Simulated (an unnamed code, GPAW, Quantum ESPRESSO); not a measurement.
# Simulated XPS, UPS and emission spectra of BN, part 7 of 8

What would valence photoemission of BN look like, and what sets its shape?

unnamed code, Quantum ESPRESSO 7.5 and GPAW 26.7.0; DFT, PBE, plane-wave PAW, default files, scalar-relativistic (the session's first sound run).

So far, pressure (GPa): step 2 (self-consistent run, DOS and bands, PBE) 7.98; step 3 (with PBEsol) 1.95; step 4 (a coarser DOS mesh, PBE) 7.98; step 5 (another volume, PBE) -6.66; step 6 (Quantum ESPRESSO: self-consistent run) 7.82.

The database entry behind the starting cell has ideal inner coordinates that were not refined, so it need not match the best structure at ambient conditions.

## 9. Quantum ESPRESSO: bands

Level of this step: DFT, PBE, plane waves, ultrasoft GBRV pseudopotentials, scalar-relativistic (Quantum ESPRESSO).

The bands are solved at chosen points on the fixed potential.

bands.in reads:

```
&control
  calculation = 'bands'
  prefix = 'pes'
  outdir = './tmp'
  pseudo_dir = './pp'
  verbosity = 'high'
/
&system
  ibrav = 0
  nat = 4
  ntyp = 2
  ecutwfc = 40.0
  ecutrho = 200.0
  occupations = 'smearing'
  nbnd = 20
  smearing = 'fd'
  degauss = 0.00147
/
&electrons
  conv_thr = 4e-09
  mixing_beta = 0.5
  electron_maxstep = 120
  diago_full_acc = .true.
/
ATOMIC_SPECIES
N 14.0070 n_pbe_v1.2.uspp.F.UPF
B 10.8100 b_pbe_v1.4.uspp.F.UPF
CELL_PARAMETERS angstrom
 2.536000000 0.000000000 0.000000000
 -1.268000000 2.196240424 0.000000000
 0.000000000 0.000000000 4.199000000
ATOMIC_POSITIONS crystal
N 0.333333333 0.666666667 0.875000000
N 0.666666667 0.333333333 0.375000000
B 0.333333333 0.666666667 0.500000000
B 0.666666667 0.333333333 0.000000000
K_POINTS crystal
93
 0.00000000 0.00000000 0.00000000 1
 0.05000000 0.00000000 0.00000000 1
 0.10000000 0.00000000 0.00000000 1
 0.15000000 0.00000000 0.00000000 1
 0.20000000 0.00000000 0.00000000 1
 0.25000000 0.00000000 0.00000000 1
 ! [... 85 more points ...]
 0.33333300 0.33333300 0.05000000 1
 0.33333300 0.33333300 0.00000000 1
```

Command:

```bash
$ OMP_NUM_THREADS=1 mpirun -n 2 pw.x -nk 2 -in bands.in > bands.out
```

The log of the run:

```text
[banner, memory and clock lines left out]
Program PWSCF v.7.5 starts

          URL

     Atomic positions and unit cell read from directory:
     ./tmp/pes.save/

     Message from routine setup:
     using ibrav=0 with symmetry is DISCOURAGED, use correct ibrav instead

     G-vector sticks info

     bravais-lattice index     =            0
     lattice parameter (alat)  =       4.7923  a.u.
     unit-cell volume          =     157.8235 (a.u.)^3
     number of atoms/cell      =            4
     number of atomic types    =            2
     number of electrons       =        16.00
     number of Kohn-Sham states=           20
     kinetic-energy cutoff     =      40.0000  Ry
     charge density cutoff     =     200.0000  Ry
     Exchange-correlation=  SLA  PW   PBX  PBC
                           (   1   4   3   4   0   0   0)

     celldm(1)=   4.792345  celldm(2)=   0.000000  celldm(3)=   0.000000
     celldm(4)=   0.000000  celldm(5)=   0.000000  celldm(6)=   0.000000

     crystal axes: (cart. coord. in units of alat)
               a(1) = (   1.000000   0.000000   0.000000 )
               a(2) = (  -0.500000   0.866025   0.000000 )
               a(3) = (   0.000000   0.000000   1.655757 )

     reciprocal axes: (cart. coord. in units 2 pi/alat)
               b(1) = (  1.000000  0.577350 -0.000000 )
               b(2) = (  0.000000  1.154701  0.000000 )
               b(3) = (  0.000000 -0.000000  0.603953 )

     PseudoPot. # 1 for N  read from file:
     ./pp/n_pbe_v1.2.uspp.F.UPF
     Pseudo is Ultrasoft + core correction, Zval =  5.0
     Generated by new atomic code, or converted to UPF format
     Using radial grid of  729 points,  4 beta functions with:
                l(1) =   0
                l(2) =   0
                l(3) =   1
                l(4) =   1
     Q(r) pseudized with  8 coefficients,  rinner =    0.900   0.900   0.900

     PseudoPot. # 2 for B  read from file:
     ./pp/b_pbe_v1.4.uspp.F.UPF
     Pseudo is Ultrasoft + core correction, Zval =  3.0
     Generated by new atomic code, or converted to UPF format
     Using radial grid of  781 points,  4 beta functions with:
                l(1) =   0
                l(2) =   0
                l(3) =   1
                l(4) =   1
     Q(r) pseudized with  8 coefficients,  rinner =    1.100   1.100   1.100

     atomic species   valence    mass     pseudopotential
     N                 5.00    14.00700     N ( 1.00)
     B                 3.00    10.81000     B ( 1.00)

     12 Sym. Ops. (no inversion) found ( 6 have fractional translation)

                                    s                        frac. trans.

      isym =  1     identity

 cryst.   s( 1) = (     1          0          0      )
                  (     0          1          0      )
                  (     0          0          1      )

 cart.    s( 1) = (  1.0000000  0.0000000  0.0000000 )
                  (  0.0000000  1.0000000  0.0000000 )
                  (  0.0000000  0.0000000  1.0000000 )

      isym =  2     180 deg rotation - cart. axis [0,0,1]

 cryst.   s( 2) = (    -1          0          0      )    f =( -0.0000000 )
                  (     0         -1          0      )       (  0.0000000 )
                  (     0          0          1      )       (  0.5000000 )

 cart.    s( 2) = ( -1.0000000 -0.0000000  0.0000000 )    f =( -0.0000000 )
                  (  0.0000000 -1.0000000  0.0000000 )       (  0.0000000 )
                  (  0.0000000  0.0000000  1.0000000 )       (  0.8278785 )

      isym =  3      60 deg rotation - cryst. axis [0,0,1]

 cryst.   s( 3) = (     1          1          0      )    f =(  0.0000000 )
                  (    -1          0          0      )       (  0.0000000 )
                  (     0          0          1      )       (  0.5000000 )

 cart.    s( 3) = (  0.5000000 -0.8660254  0.0000000 )    f =(  0.0000000 )
                  (  0.8660254  0.5000000  0.0000000 )       (  0.0000000 )
                  (  0.0000000  0.0000000  1.0000000 )       (  0.8278785 )

      isym =  4      60 deg rotation - cryst. axis [0,0,-1]

 cryst.   s( 4) = (     0         -1          0      )    f =( -0.0000000 )
                  (     1          1          0      )       ( -0.0000000 )
                  (     0          0          1      )       (  0.5000000 )

 cart.    s( 4) = (  0.5000000  0.8660254  0.0000000 )    f =(  0.0000000 )
                  ( -0.8660254  0.5000000  0.0000000 )       ( -0.0000000 )
                  (  0.0000000  0.0000000  1.0000000 )       (  0.8278785 )

      isym =  5     120 deg rotation - cryst. axis [0,0,1]

 cryst.   s( 5) = (     0          1          0      )
                  (    -1         -1          0      )
                  (     0          0          1      )

 cart.    s( 5) = ( -0.5000000 -0.8660254  0.0000000 )
                  (  0.8660254 -0.5000000  0.0000000 )
                  (  0.0000000  0.0000000  1.0000000 )

      isym =  6     120 deg rotation - cryst. axis [0,0,-1]

 cryst.   s( 6) = (    -1         -1          0      )
                  (     1          0          0      )
                  (     0          0          1      )

 cart.    s( 6) = ( -0.5000000  0.8660254  0.0000000 )
                  ( -0.8660254 -0.5000000  0.0000000 )
                  (  0.0000000  0.0000000  1.0000000 )

      isym =  7     inv. 180 deg rotation - cart. axis [0,1,0]

 cryst.   s( 7) = (     1          0          0      )    f =(  0.0000000 )
                  (    -1         -1          0      )       (  0.0000000 )
                  (     0          0          1      )       (  0.5000000 )

 cart.    s( 7) = (  1.0000000  0.0000000  0.0000000 )    f =(  0.0000000 )
                  (  0.0000000 -1.0000000  0.0000000 )       (  0.0000000 )
                  (  0.0000000  0.0000000  1.0000000 )       (  0.8278785 )

      isym =  8     inv. 180 deg rotation - cart. axis [1,0,0]

 cryst.   s( 8) = (    -1          0          0      )
                  (     1          1          0      )
                  (     0          0          1      )

 cart.    s( 8) = ( -1.0000000 -0.0000000  0.0000000 )
                  (  0.0000000  1.0000000  0.0000000 )
                  (  0.0000000  0.0000000  1.0000000 )

      isym =  9     inv. 180 deg rotation - cryst. axis [1,-1,0]

 cryst.   s( 9) = (     0          1          0      )    f =( -0.0000000 )
                  (     1          0          0      )       (  0.0000000 )
                  (     0          0          1      )       (  0.5000000 )

 cart.    s( 9) = ( -0.5000000  0.8660254  0.0000000 )    f =( -0.0000000 )
                  (  0.8660254  0.5000000  0.0000000 )       (  0.0000000 )
[...]
k(   15) = (   0.4333332   0.4041450   0.0000000), wk =   0.0215054
        k(   16) = (   0.4166665   0.4330124   0.0000000), wk =   0.0215054
[...]
cryst. coord.
[...]
k(   86) = (   0.3333330   0.3333330   0.3500000), wk =   0.0215054
        k(   87) = (   0.3333330   0.3333330   0.3000000), wk =   0.0215054
        k(   88) = (   0.3333330   0.3333330   0.2500000), wk =   0.0215054
        k(   89) = (   0.3333330   0.3333330   0.2000000), wk =   0.0215054
        k(   90) = (   0.3333330   0.3333330   0.1500000), wk =   0.0215054
        k(   91) = (   0.3333330   0.3333330   0.1000000), wk =   0.0215054
        k(   92) = (   0.3333330   0.3333330   0.0500000), wk =   0.0215054
        k(   93) = (   0.3333330   0.3333330   0.0000000), wk =   0.0215054

     Dense  grid:     7523 G-vectors     FFT dimensions: (  24,  24,  36)

     Smooth grid:     5371 G-vectors     FFT dimensions: (  20,  20,  32)

     The potential is recalculated from file :
     ./tmp/pes.save/charge-density

     Starting wfcs are   16 randomized atomic wfcs +    4 random wfcs

     Band Structure Calculation
     Davidson diagonalization with overlap

     Computing kpt #:     1  of    47 on this pool

     Computing kpt #:     2  of    47 on this pool

     Computing kpt #:     3  of    47 on this pool

     Computing kpt #:     4  of    47 on this pool

     Computing kpt #:     5  of    47 on this pool

     Computing kpt #:     6  of    47 on this pool

     Computing kpt #:     7  of    47 on this pool

     Computing kpt #:     8  of    47 on this pool

     Computing kpt #:     9  of    47 on this pool

     Computing kpt #:    10  of    47 on this pool

     Computing kpt #:    11  of    47 on this pool

     Computing kpt #:    12  of    47 on this pool

     Computing kpt #:    13  of    47 on this pool

     Computing kpt #:    14  of    47 on this pool

     Computing kpt #:    15  of    47 on this pool

     Computing kpt #:    16  of    47 on this pool

[...]
Computing kpt #:    40  of    47 on this pool

     Computing kpt #:    41  of    47 on this pool

     Computing kpt #:    42  of    47 on this pool

     Computing kpt #:    43  of    47 on this pool

     Computing kpt #:    44  of    47 on this pool

     Computing kpt #:    45  of    47 on this pool

     Computing kpt #:    46  of    47 on this pool

     Computing kpt #:    47  of    47 on this pool

     ethr =  2.50E-11,  avg # of iterations = 25.3

     End of band structure calculation

          k = 0.0000 0.0000 0.0000 (   699 PWs)   bands (ev):

    -9.0274  -4.8329   0.4706   9.3401   9.3401  11.2287  11.4770  11.4770
    19.9205  19.9205  20.1089  21.1934  22.4790  23.4720  23.4720  27.8375
    33.1442  33.1442  33.3118  35.8847

          k = 0.0500 0.0289 0.0000 (   679 PWs)   bands (ev):

    -8.9724  -4.7903   0.5251   9.0790   9.2322  11.1719  11.2649  11.4185
    19.8059  20.0362  20.2348  21.3714  22.6825  23.4883  23.6375  27.7537
    31.7125  32.9814  34.5718  35.3265

          k = 0.1000 0.0577 0.0000 (   675 PWs)   bands (ev):

    -8.8081  -4.6647   0.6880   8.3644   8.9395  10.6686  11.0118  11.2467
    19.6026  20.3563  20.4438  21.8717  23.0707  23.6875  24.1067  27.4964
    30.3240  32.6609  34.0449  36.1870

          k = 0.1500 0.0866 0.0000 (   667 PWs)   bands (ev):

    -8.5363  -4.4621   0.9570   7.3479   8.5310   9.8066  10.7401  10.9801
    19.3595  20.6756  20.8050  22.4287  23.3155  24.3521  24.8125  27.0688
    29.2785  32.4489  33.3211  36.8062

          k = 0.2000 0.1155 0.0000 (   664 PWs)   bands (ev):

    -8.1605  -4.1954   1.3278   6.1797   8.0766   8.7870  10.3589  10.6547
    19.1041  20.8750  21.2782  22.5886  23.7815  25.1092  25.6705  26.7307
    28.6889  32.5227  32.8184  36.9713

          k = 0.2500 0.1443 0.0000 (   676 PWs)   bands (ev):

    -7.6866  -3.8873   1.7927   4.9814   7.6299   7.6988   9.8681  10.3123
    18.8600  20.9062  21.6784  22.6072  23.9811  25.7402  26.5944  27.0492
    28.4204  32.5551  32.9775  36.9454

          k = 0.3000 0.1732 0.0000 (   674 PWs)   bands (ev):

    -7.1245  -3.5795   2.3374   3.8590   6.6107   7.2280   9.2764   9.9896
    18.6462  20.6546  21.9527  22.8222  23.7491  26.4526  27.5005  27.5009
    28.5728  32.5602  33.8308  36.7841

          k = 0.3500 0.2021 0.0000 (   672 PWs)   bands (ev):

    -6.4915  -3.3435   2.8177   3.0418   5.5841   6.8955   8.6082   9.7142
    18.4754  20.2437  22.1042  23.2345  23.4735  27.0649  27.3715  28.3085
    29.4032  32.8119  35.0225  36.5053

          k = 0.4000 0.2309 0.0000 (   674 PWs)   bands (ev):

[...]
30.3721  33.1940  36.1542  36.4135

          k = 0.4500 0.2598 0.0000 (   680 PWs)   bands (ev):

[...]
31.1613  33.5235  35.8520  36.7134

          k = 0.5000 0.2887 0.0000 (   668 PWs)   bands (ev):

[...]
31.4848  33.6438  35.7436  36.4901

          k = 0.4833 0.3175 0.0000 (   676 PWs)   bands (ev):

[...]
31.4381  33.5897  35.6603  36.4178

          k = 0.4667 0.3464 0.0000 (   676 PWs)   bands (ev):

[...]
31.3073  33.4306  35.4366  36.2280

          k = 0.4500 0.3753 0.0000 (   680 PWs)   bands (ev):

[...]
31.1185  33.1807  35.1290  35.9531

          k = 0.4333 0.4041 0.0000 (   672 PWs)   bands (ev):

[...]
30.9124  32.8739  34.7858  35.5939

          k = 0.4167 0.4330 0.0000 (   670 PWs)   bands (ev):

[...]
30.7433  32.5623  34.4279  35.1416

[...]
k = 0.3333 0.5773 0.2114 (   690 PWs)   bands (ev):

[...]
30.6024  31.0586  35.5730  35.5730

          k = 0.3333 0.5773 0.1812 (   684 PWs)   bands (ev):

[...]
30.7873  31.2787  34.9535  34.9535

          k = 0.3333 0.5773 0.1510 (   684 PWs)   bands (ev):

[...]
31.0551  31.5052  34.3044  34.3044

          k = 0.3333 0.5773 0.1208 (   681 PWs)   bands (ev):

[...]
31.3794  31.7240  33.6834  33.6834

          k = 0.3333 0.5773 0.0906 (   681 PWs)   bands (ev):

    -3.6301  -3.6301   2.2875   3.7023   3.7023   5.6301   6.6932   6.6933
    17.2898  23.7014  23.7014  25.2276  26.0699  26.0699  27.6192  27.6192
    31.7165  31.9196  33.1425  33.1426

          k = 0.3333 0.5773 0.0604 (   687 PWs)   bands (ev):

    -3.6462  -3.6462   2.2075   3.9524   3.9524   5.8075   6.3684   6.3684
    16.9589  24.3109  24.3109  25.3716  26.0647  26.0647  27.3060  27.3061
    32.0127  32.0759  32.7258  32.7258

          k = 0.3333 0.5773 0.0302 (   678 PWs)   bands (ev):

    -3.6564  -3.6564   2.1593   4.1521   4.1521   5.9202   6.1221   6.1221
    16.7534  24.8235  24.8235  25.4514  26.0594  26.0594  26.9837  26.9837
    32.1775  32.2162  32.4653  32.4653

          k = 0.3333 0.5773 0.0000 (   687 PWs)   bands (ev):

    -3.6600  -3.6600   2.1432   4.2327   4.2327   5.9589   6.0255   6.0255
    16.6836  25.0510  25.0510  25.4767  26.0555  26.0555  26.8230  26.8230
    32.2127  32.2884  32.3768  32.3768

     XML data file, pseudopotentials, collected wavefunctions

```

Numbers from this step:

- gap on the path: 5.207 eV
- least direct gap on the path: 8.356 eV
- valence top on path: -3.00e-4 eV

The electronic bands at the labelled points (eV, zero at the valence-band maximum; v1 is the highest filled band, c1 the lowest empty one):

| point | v4 | v3 | v2 | v1 | c1 |
| --- | --- | --- | --- | --- | --- |
| Γ | -2.14 | -0.25 | 0.00 | 0.00 | 8.44 |
| halfway | -3.85 | -3.78 | -1.61 | -1.17 | 7.38 |
| M | -6.95 | -5.03 | -4.44 | -2.15 | 6.79 |
| halfway | -6.58 | -6.53 | -4.63 | -3.64 | 6.42 |
| K | -7.25 | -5.52 | -5.45 | -5.45 | 5.21 |
| halfway | -5.72 | -3.66 | -2.22 | -1.96 | 8.45 |
| Γ | -2.14 | -0.25 | 0.00 | 0.00 | 8.44 |
| halfway | -1.88 | -1.88 | -0.38 | -0.38 | 8.88 |
| A | -1.18 | -1.18 | -1.18 | -1.18 | 9.63 |
| halfway | -4.12 | -4.12 | -2.70 | -2.70 | 7.99 |
| L | -3.81 | -3.81 | -3.59 | -3.59 | 6.65 |
| halfway | -5.79 | -5.79 | -3.21 | -3.21 | 8.06 |
| H | -7.82 | -7.82 | -3.05 | -3.05 | 9.40 |
| halfway | -4.35 | -4.35 | -3.50 | -3.50 | 8.94 |
| A | -1.18 | -1.18 | -1.18 | -1.18 | 9.63 |
| jump to L | -3.81 | -3.81 | -3.59 | -3.59 | 6.65 |
| halfway | -5.52 | -4.70 | -3.52 | -2.70 | 6.90 |
| M | -6.95 | -5.03 | -4.44 | -2.15 | 6.79 |
| jump to H | -7.82 | -7.82 | -3.05 | -3.05 | 9.40 |
| halfway | -8.27 | -6.34 | -4.08 | -4.08 | 6.79 |
| K | -7.25 | -5.52 | -5.45 | -5.45 | 5.21 |

The electronic bands as a text plot (rows in eV, shown from -8.0 to 9.7 only):

```
    9.4 |                        ++++         +++    ++++
    8.6 |+                ++ ++++    ++      +   ++++        +
    7.9 | +++            +  +          +    +
    7.2 |    ++++++                     ++                 +  +
    6.4 |               +                 ++             ++ +  +
    5.7 |          ++ ++
    4.9 |            +                                          +
    4.2 |
    3.5 |
    2.7 |
    2.0 |
    1.2 |
    0.5 |
   -0.2 |***                *****
   -1.0 | ***               *    ***                   **
   -1.7 |  * ***          **    ******                **
   -2.5 |** **  ***      *******      *              **    **
   -3.2 | *** **        **  *    *   * **  ******** **   **  *
   -3.9 |  * *  *  *   ** *           ******       *     * *  *
   -4.7 |    ******** ** * *      *                **     ***  *
   -5.4 |   *    ** *** * **       ****     *        **** *     *
   -6.2 |     *    ** **          *          *    *        *   *
   -6.9 |      ********* **                      *  *       ***
   -7.6 |    * ****** * **       *     *      ***  *        *   *
         Γ      M    K        Γ   A       L    H       A|L M|H  K
```

The path shows an indirect gap of 5.21 eV (valence top at Γ, conduction bottom at K). The least direct gap is 8.36 eV.

(Part 7 of 8 ends here.)

[Logs are printed without paths, hosts, clocks, repeated set-up lines and the standing remarks that a program may print on its own settings, such as how far it seeks lower states.]

[Hosts, paths, dates, database ids (printed as entryN), source tags and the programs' standing remarks are cut or masked in the printed files.]

[Maps of the electrostatic potential energy from the unnamed code leave out the sawtooth potential of an applied field or a dipole correction, so their vacuum need not be flat; work functions include it.]

[Peak lists hold at most the 14 tallest peaks of each spectrum; further lines can be left out.]
